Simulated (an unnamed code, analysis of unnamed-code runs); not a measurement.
# Migration in Cs2Li3Br5 (C2/m): V_Li hop (4.3 Å), charge −1

Wanted: path and barrier of a jump of Li in Cs2Li3Br5 (C2/m) at charge −1. The case: V_Li hop (4.3 Å), in a cell of 60 host atoms with 1 Li taken out.

Calculated with the unnamed code; plane-wave PAW DFT, PBEsol; nudged elastic band between two relaxed defect structures at fixed charge in a uniform background.

### Step 1. The starting structure

The cell holds 59 atoms: 12 Cs, 17 Li and 30 Br. Its edges and angles: a = 15.495 Å, b = 12.965 Å, c = 9.925 Å, α = 90.0°, β = 114.9°, γ = 90.0°. It derives from Cs2Li3Br5 (space group C2/m). Nearest the centre at fractional (0.452, 0.500, 0.708): Br39 at 1.30 Å, Li25 at 2.16 Å, Li30 at 2.67 Å, Br51 at 3.28 Å, Br32 at 3.28 Å, Br57 at 3.28 Å, Br38 at 3.28 Å, Cs22 at 3.56 Å. The cell carries charge −1.

The cell's shortest repeat is 9.9 Å.

### Step 2. Relaxation of the start point, charge −1

A barrier is counted from a minimum, so both ends are relaxed first. Small random displacements break the symmetry of the ideal sites, so that the defect can distort if it gains by it. The charge of −1 is set by the electron count, and a uniform background keeps the cell neutral.

The input, qm1.start/input.yaml:

```yaml
crystal:
  lattice:
    - [15.49485591, 0.0, -0.00017883]
    - [0.0, 12.96468101, 0.0]
    - [-4.17735126, 0.0, 9.00330237]
  atoms:
    - { symbol: Cs, position: [0.18607097, 0.0, 0.72663788] }
    - { symbol: Cs, position: [0.68607097, 0.16666667, 0.72663788] }
    - { symbol: Cs, position: [0.31392903, 0.16666667, 0.27336212] }
    - { symbol: Cs, position: [0.81392903, 0.0, 0.27336212] }
    - { symbol: Li, position: [0.45099841, 0.0, 0.7086854] }
    - { symbol: Li, position: [0.95099841, 0.16666667, 0.7086854] }
    - { symbol: Li, position: [0.04900159, 0.16666667, 0.2913146] }
    - { symbol: Li, position: [0.54900159, 0.0, 0.2913146] }
    - { symbol: Li, position: [0.0, 0.0, 0.0] }
    - { symbol: Li, position: [0.5, 0.16666667, 0.0] }
    - { symbol: Br, position: [0.09880947, 0.16666667, 0.93955319] }
    - { symbol: Br, position: [0.59880947, 0.0, 0.93955319] }
    - { symbol: Br, position: [0.40119053, 0.0, 0.06044681] }
    - { symbol: Br, position: [0.90119053, 0.16666667, 0.06044681] }
    - { symbol: Br, position: [0.13324205, 0.0, 0.29728397] }
    - { symbol: Br, position: [0.63324205, 0.16666667, 0.29728397] }
    - { symbol: Br, position: [0.0, 0.16666667, 0.5] }
    - { symbol: Br, position: [0.5, 0.0, 0.5] }
    - { symbol: Br, position: [0.36675795, 0.16666667, 0.70271603] }
    - { symbol: Br, position: [0.86675795, 0.0, 0.70271603] }
    - { symbol: Cs, position: [0.18607097, 0.33333333, 0.72663788] }
    - { symbol: Cs, position: [0.68607097, 0.5, 0.72663788] }
    - { symbol: Cs, position: [0.31392903, 0.5, 0.27336212] }
    - { symbol: Cs, position: [0.81392903, 0.33333333, 0.27336212] }
    - { symbol: Li, position: [0.45099841, 0.33333333, 0.7086854] }
    - { symbol: Li, position: [0.95099841, 0.5, 0.7086854] }
    - { symbol: Li, position: [0.04900159, 0.5, 0.2913146] }
    - { symbol: Li, position: [0.54900159, 0.33333333, 0.2913146] }
    - { symbol: Li, position: [0.0, 0.33333333, 0.0] }
    - { symbol: Li, position: [0.5, 0.5, 0.0] }
    - { symbol: Br, position: [0.09880947, 0.5, 0.93955319] }
    - { symbol: Br, position: [0.59880947, 0.33333333, 0.93955319] }
    - { symbol: Br, position: [0.40119053, 0.33333333, 0.06044681] }
    - { symbol: Br, position: [0.90119053, 0.5, 0.06044681] }
    - { symbol: Br, position: [0.13324205, 0.33333333, 0.29728397] }
    - { symbol: Br, position: [0.63324205, 0.5, 0.29728397] }
    - { symbol: Br, position: [0.0, 0.5, 0.5] }
    - { symbol: Br, position: [0.5, 0.33333333, 0.5] }
    - { symbol: Br, position: [0.36675795, 0.5, 0.70271603] }
    - { symbol: Br, position: [0.86675795, 0.33333333, 0.70271603] }
    - { symbol: Cs, position: [0.18607097, 0.66666667, 0.72663788] }
    - { symbol: Cs, position: [0.68607097, 0.83333333, 0.72663788] }
    - { symbol: Cs, position: [0.31392903, 0.83333333, 0.27336212] }
    - { symbol: Cs, position: [0.81392903, 0.66666667, 0.27336212] }
    - { symbol: Li, position: [0.95099841, 0.83333333, 0.7086854] }
    - { symbol: Li, position: [0.04900159, 0.83333333, 0.2913146] }
    - { symbol: Li, position: [0.54900159, 0.66666667, 0.2913146] }
    - { symbol: Li, position: [0.0, 0.66666667, 0.0] }
    - { symbol: Li, position: [0.5, 0.83333333, 0.0] }
    - { symbol: Br, position: [0.09880947, 0.83333333, 0.93955319] }
    - { symbol: Br, position: [0.59880947, 0.66666667, 0.93955319] }
    - { symbol: Br, position: [0.40119053, 0.66666667, 0.06044681] }
    - { symbol: Br, position: [0.90119053, 0.83333333, 0.06044681] }
    - { symbol: Br, position: [0.13324205, 0.66666667, 0.29728397] }
    - { symbol: Br, position: [0.63324205, 0.83333333, 0.29728397] }
    - { symbol: Br, position: [0.0, 0.83333333, 0.5] }
    - { symbol: Br, position: [0.5, 0.66666667, 0.5] }
    - { symbol: Br, position: [0.36675795, 0.83333333, 0.70271603] }
    - { symbol: Br, position: [0.86675795, 0.66666667, 0.70271603] }
total_charge: -1
basis:
  ecutwfc: 420
  xc_grid: 2
hamiltonian:
  xc: pbesol
kpoints:
  mp_grid: { grid: [1, 1, 1], shift: [0.25, 0.25, 0.25] }
scf:
  occupations: { method: fixed }
  max_iter: 150
output:
  forces: true
relax:
  f_tol: 0.02
  max_steps: 70
  random_displacement: { amplitude: 0.03, seed: 5273 }
```

Started as:

```
$ dft run input.yaml --threads 4 --pin off --max-ram 7536MiB --backend cpu --events-out ev --progress --plain --runs-dir out
```

Numbers of over 12 decimals in the logs are rounded to 6 here.

Log:

```text
[... repeated set-up lines and file paths are left out, and long positions are rounded to six places ...]
The last accepted step is kept in <dir> (removed where the run ends without a failure and the disk answers)
Engine: dft, aarch64-unknown-linux-gnu
Pseudopotentials: kind: paw
Pseudopotential: Cs, paw, valence charge 9, recommended cutoff 420 eV (normal), Cs.paw
Pseudopotential: Li, paw, valence charge 3, recommended cutoff 420 eV (normal), Li.paw
Pseudopotential: Br, paw, valence charge 7, recommended cutoff 420 eV (normal), Br.paw
Functional definition: PBEsol
  exchange = pbesol_x
  correlation = pbesol_c
Crystal: 59 atoms, lattice volume = 1808.626 Å³
Basis set: ecut = 420 eV, 35357 PW (Γ), exchange–correlation on 216×180×144 points (8 copies of the dense FFT grid, shifted against one another)
Bands: 244, of which v1, the nominal top of the filled ones, is band 185 counted from 1 (184 counted from 0)
Symmetry: 1 space group operations
k-points: 1
Non-local potential: Cs, projectors of the file, l = 0: 3, l = 1: 2, l = 2: 2, l = 3: 2
Non-local potential: Li, projectors of the file, l = 0: 3, l = 1: 2, l = 2: 1
Non-local potential: Br, projectors of the file, l = 0: 2, l = 1: 2, l = 2: 2
PAW form: soft (Blöchl's): semilocal exchange-correlation on the pseudo side does not see the compensation charge
PAW frozen core: Cs, regenerated for the run's functional, and the local potential with it (the file was generated under x = pbe(κ = 0.804, μ = 0.219515), c = pbe(β = 0.066725))
PAW frozen core: Br, regenerated for the run's functional, and the local potential with it (the file was generated under x = pbe(κ = 0.804, μ = 0.219515), c = pbe(β = 0.066725))
PAW one-centre angular grid: Cs, 194 points (default); XC on 64 Gauss nodes
PAW one-centre angular grid: Li, 110 points (default); XC on 64 Gauss nodes
PAW one-centre angular grid: Br, 110 points (default); XC on 64 Gauss nodes
Initial density: superposition of atomic densities (neutral atoms scaled as one to the charged cell's electrons: chi_scale 0, normalization atom), corrected by the library's trained network
Initial wavefunctions: pseudopotential atomic-orbital guess
Functional: x = pbesol(κ = 0.804, μ = 0.123457), c = pbesol(β = 0.046)
SCF iter   1: F=—  HF=-152667.215492 eV  |F-HF|=—  |Δ(HF+E_count)|=         —  Δρ=2.43e-3  dr2=1.49e-1  ethr=1.77e-3  ⟨swp⟩=8.0  Hψ=861  notcnv=0  defer=58
preconditioner: auto → Resta (q_TF=auto, 2.094 Å⁻¹)  ε∞=2.8  [insulator: Δε(μ)=4.304 eV  Ē_g=11.540 eV  n_scr=282 (ndim 8)  ℏωp=15.4 eV  f_vac=0.025  ε∞_Penn≈2.8]
SCF iter   2: F=—  HF=-152667.178829 eV  |F-HF|=—  |Δ(HF+E_count)|=   3.67e-2  Δρ=1.21e-3  dr2=3.58e-2  ethr=4.02e-5  ⟨swp⟩=12.0  Hψ=434  notcnv=0  defer=57
SCF iter   3: F=—  HF=-152667.176920 eV  |F-HF|=—  |Δ(HF+E_count)|=   1.91e-3  Δρ=2.37e-4  dr2=1.15e-3  ethr=9.67e-6  ⟨swp⟩=4.0  Hψ=436  notcnv=0  defer=52
automatic band count: iteration 3 solves 239 bands in place of 244: the levels show a gap, and the empty bands left out lie too high to hold charge; the band table lists the bands solved (type scf.n_extra_bands for more)
SCF iter   4: F=—  HF=-152667.178642 eV  |F-HF|=—  |Δ(HF+E_count)|=   1.72e-3  Δρ=4.97e-5  dr2=9.34e-5  ethr=3.12e-7  ⟨swp⟩=2.0  Hψ=321  notcnv=0  defer=52
iter 5 did not close the SCF: its close was put off for the readings that it lacked (scf_convergence_deferred on its scf_iter line)
SCF iter   5: F=-152667.178704 eV  HF=-152667.178693 eV  |F-HF|=1.11e-5  |Δ(HF+E_count)|=   5.11e-5  Δρ=1.54e-5  dr2=4.88e-6  ethr=2.52e-8  ⟨swp⟩=2.0  Hψ=349  notcnv=0  defer=52
SCF iter   6: F=-152667.178706 eV  HF=-152667.178705 eV  |F-HF|=6.58e-7  |Δ(HF+E_count)|=   1.21e-5  Δρ=3.78e-6  dr2=4.90e-7  ethr=1.32e-9  ⟨swp⟩=2.0  Hψ=789  notcnv=0
SCF 1 converged in 6 iterations: F = -152667.178706 eV  dr2 = 4.90e-7
  greatest PAW one-centre occupation: 1.000 electrons in one spin orbital (limit 2), on the Li atom at site 7 (counted from 0), in its partial waves of l = 0
relax step   1: F+E_penalty+E_count = -152667.17870587 eV  Δ(F+E_penalty+E_count) = +0.000e0 eV  max|allowed force component| = 3.592e-1 eV/Å  Δτ_max = 0.0000 Å  (6 SCF iters, dr2 threshold 1.00e-5 eV, accepted)
[... the SCF cycles and remarks between the steps are left out from here to the last step ...]
relax step   2: F+E_penalty+E_count = -152667.45341676 eV  Δ(F+E_penalty+E_count) = -2.747e-1 eV  max|allowed force component| = 1.584e-1 eV/Å  Δτ_max = 0.1944 Å  (5 SCF iters, dr2 threshold 8.06e-6 eV, accepted)
relax step   3: F+E_penalty+E_count = -152667.49396783 eV  Δ(F+E_penalty+E_count) = -4.055e-2 eV  max|allowed force component| = 6.718e-2 eV/Å  Δτ_max = 0.0669 Å  (5 SCF iters, dr2 threshold 1.57e-6 eV, accepted)
relax step   4: F+E_penalty+E_count = -152667.51561652 eV  Δ(F+E_penalty+E_count) = -2.165e-2 eV  max|allowed force component| = 4.424e-2 eV/Å  Δτ_max = 0.1228 Å  (6 SCF iters, dr2 threshold 8.11e-7 eV, accepted)
relax step   5: F+E_penalty+E_count = -152667.51783723 eV  Δ(F+E_penalty+E_count) = -2.221e-3 eV  max|allowed force component| = 2.446e-2 eV/Å  Δτ_max = 0.1516 Å  (6 SCF iters, accepted)
relax step   6: F+E_penalty+E_count = -152667.52133785 eV  Δ(F+E_penalty+E_count) = -3.501e-3 eV  max|allowed force component| = 1.254e-2 eV/Å  Δτ_max = 0.0658 Å  (6 SCF iters, accepted)
SCF iter   1: F=—  HF=-152667.521698 eV  |F-HF|=—  |Δ(HF+E_count)|=         —  Δρ=2.65e-4  dr2=1.53e-3  ethr=3.68e-6  ⟨swp⟩=4.0  Hψ=443  notcnv=0  defer=52
automatic band count: iteration 1 solves 239 bands in place of 244: the levels show a gap, and the empty bands left out lie too high to hold charge; the band table lists the bands solved (type scf.n_extra_bands for more)
SCF iter   2: F=—  HF=-152667.521506 eV  |F-HF|=—  |Δ(HF+E_count)|=   1.92e-4  Δρ=1.34e-4  dr2=3.21e-4  ethr=4.14e-7  ⟨swp⟩=2.0  Hψ=345  notcnv=0  defer=52
SCF iter   3: F=—  HF=-152667.521515 eV  |F-HF|=—  |Δ(HF+E_count)|=   9.75e-6  Δρ=2.28e-5  dr2=1.22e-5  ethr=8.68e-8  ⟨swp⟩=3.0  Hψ=367  notcnv=0  defer=50
SCF iter   4: F=—  HF=-152667.522090 eV  |F-HF|=—  |Δ(HF+E_count)|=   5.75e-4  Δρ=4.96e-6  dr2=7.00e-7  ethr=3.31e-9  ⟨swp⟩=2.0  Hψ=373  notcnv=0  defer=50
SCF iter   5: F=-152667.522091 eV  HF=-152667.522090 eV  |F-HF|=6.00e-8  |Δ(HF+E_count)|=   2.16e-7  Δρ=1.70e-6  dr2=5.28e-8  ethr=2.70e-11  ⟨swp⟩=4.0  Hψ=781  notcnv=0
SCF 7 converged in 5 iterations: F = -152667.522091 eV  dr2 = 5.28e-8
relax step   7: F+E_penalty+E_count = -152667.52209051 eV  Δ(F+E_penalty+E_count) = -7.527e-4 eV  max|allowed force component| = 7.721e-3 eV/Å  Δτ_max = 0.0219 Å  (5 SCF iters, accepted)
SCF converged after 5 iterations
Free energy (F): -152667.522091 eV
Harris-Foulkes:  -152667.522090 eV  (|F-HF|=6.00e-8)
Internal energy: -152667.522091 eV  (E = F + TS)
E sigma→0 (E₀):  -152667.522091 eV
Fermi energy:    1.986041 eV
--- Per-component energies (eV) ---
  E_band       = -2658.226849
  E_kinetic    = 6117.150012
  E_local      = -11783.074710  (includes V_loc(G=0)·N_el)
  E_nonlocal   = 1930.997765
  E_hartree    = 3396.464362
  E_xc         = -10133.265641
  E_vxc        = -4907.152552  (∫ρ·V_xc dr)
  E_paw        = -126219.877654  (= ΣΔE_a)
  E_vpaw       = -809.076442  (= ΣTr[D̂ρ^β])
  E_aug_tail   = 0.000265  (compensation charges beyond the density's cutoff)
  E_ewald      = -15980.414519
  E_core_change = 4.498031  (= ΣΔE_core)
  E_smearing   = -0.000000  (= −TS)
  E_closure    = -0.000000  (closes the sum)
  E_deformation_potential = -10.243290  (in the stress; not in F)
  Σ components = -152667.522091   (vs F -152667.522091, Δ=0.00e0)
--- Forces (eV/Å), atoms counted from 1 ---
  atom   1  Cs     0.00256231    -0.00188217     0.00342882
  atom   2  Cs    -0.00074243    -0.00021221    -0.00017233
  [... 19 atoms left out ...]
  atom  22  Cs     0.00021439    -0.00218369    -0.00659609
  atom  23  Cs     0.00013414    -0.00103074    -0.00043275
  [... 1 atom left out ...]
  atom  25  Li    -0.00102339     0.00352661    -0.00091188
  [... 4 atoms left out ...]
  atom  30  Li     0.00089180     0.00031496     0.00240669
  [... 1 atom left out ...]
  atom  32  Br    -0.00272291     0.00090015     0.00149925
  [... 5 atoms left out ...]
  atom  38  Br     0.00042174    -0.00050258     0.00096893
  atom  39  Br    -0.00334825    -0.00143700    -0.00123318
  [... 11 atoms left out ...]
  atom  51  Br     0.00478194     0.00062737    -0.00112504
  atom  52  Br     0.00423718    -0.00218656    -0.00305496
  [... 4 atoms left out ...]
  atom  57  Br    -0.00380406     0.00008782    -0.00034518
  [... 2 atoms left out ...]
  max |Σ_I F_I| component: 1.67e-4 eV/Å
--- Relaxed structure (7 steps of the walk, 7 accepted, 0 SCFs on fresh bases) ---
  F+E_penalty+E_count = -152667.52209051 eV   max|allowed force component| = 7.721e-3 eV/Å
  atoms:
    - { symbol: Cs, position: [0.187762, 1.1041209431716877e-5, 0.731063] }
    - { symbol: Cs, position: [0.686628, 0.166378, 0.729323] }
    [... 19 atoms left out ...]
    - { symbol: Cs, position: [0.679550, 0.502931, 0.724520] }
    - { symbol: Cs, position: [0.319721, 0.501583, 0.286058] }
    [... 1 atom left out ...]
    - { symbol: Li, position: [0.450011, 0.331610, 0.708532] }
    [... 4 atoms left out ...]
    - { symbol: Li, position: [0.493385, 0.524306, -0.036873] }
    [... 1 atom left out ...]
    - { symbol: Br, position: [0.598112, 0.330980, 0.939642] }
    [... 5 atoms left out ...]
    - { symbol: Br, position: [0.501853, 0.329196, 0.500788] }
    - { symbol: Br, position: [0.362745, 0.491134, 0.696020] }
    [... 11 atoms left out ...]
    - { symbol: Br, position: [0.604660, 0.667428, 0.944688] }
    - { symbol: Br, position: [0.402726, 0.667225, 0.058360] }
    [... 4 atoms left out ...]
    - { symbol: Br, position: [0.502808, 0.666451, 0.495214] }
    [... 2 atoms left out ...]
```

Wall time 1.7 min (4 threads of Arm Neoverse V1, shared host); peak memory 2.3 GiB.

Relaxation path:

| step | energy less that of the first step (eV) | largest force component (eV/Å) |
| --- | --- | --- |
| 1 | 0.0000 | 0.3592 |
| 2 | -0.2747 | 0.1584 |
| 3 | -0.3153 | 0.0672 |
| 4 | -0.3369 | 0.0442 |
| 5 | -0.3391 | 0.0245 |
| 6 | -0.3426 | 0.0125 |
| 7 | -0.3434 | 0.0077 |

The atoms that moved most (Å, from the sites as typed, ahead of the random displacement, the mean shift of all atoms taken out):

| atom | dx | dy | dz | length |
| --- | --- | --- | --- | --- |
| Li30 | 0.050 | 0.316 | -0.331 | 0.461 |
| Li49 | 0.062 | -0.259 | -0.315 | 0.413 |
| Cs41 | 0.167 | 0.001 | -0.051 | 0.175 |
| Br58 | -0.042 | 0.113 | -0.063 | 0.136 |
| Br39 | -0.036 | -0.114 | -0.059 | 0.133 |
| Cs43 | 0.029 | -0.028 | 0.124 | 0.130 |
| Cs23 | 0.035 | 0.022 | 0.115 | 0.122 |
| Br33 | -0.067 | -0.088 | 0.039 | 0.117 |

Neighbours of Li25 at the end:

| atom | distance (Å) |
| --- | --- |
| Br39 | 2.445 |
| Br32 | 2.469 |
| Br19 | 2.505 |
| Br38 | 2.508 |
| Li30 | 3.413 |
| Li10 | 3.435 |
| Br33 | 3.942 |
| Cs22 | 4.139 |
| Cs21 | 4.161 |
| Cs2 | 4.176 |

Read from the output:

```yaml
free_energy: -152667.5221 eV
r_m_s_move_of_the_farther_half_of_the_atoms: 0.03549 Å
largest_move_from_the_ideal_geometry_of_this_structure_a_common_shift_of_the_far_atoms_taken_out: 0.4673 Å
```

The relaxation gained 0.343 eV and ended with a largest force component of 0.0077 eV/Å.

(Part 1 of 4 ends here.)

[Logs are printed without paths, hosts, clocks, repeated set-up lines and the standing remarks that a program may print on its own settings, such as how far it seeks lower states.]

[Hosts, paths, dates, database ids (printed as entryN), source tags and the programs' standing remarks are cut or masked in the printed files.]
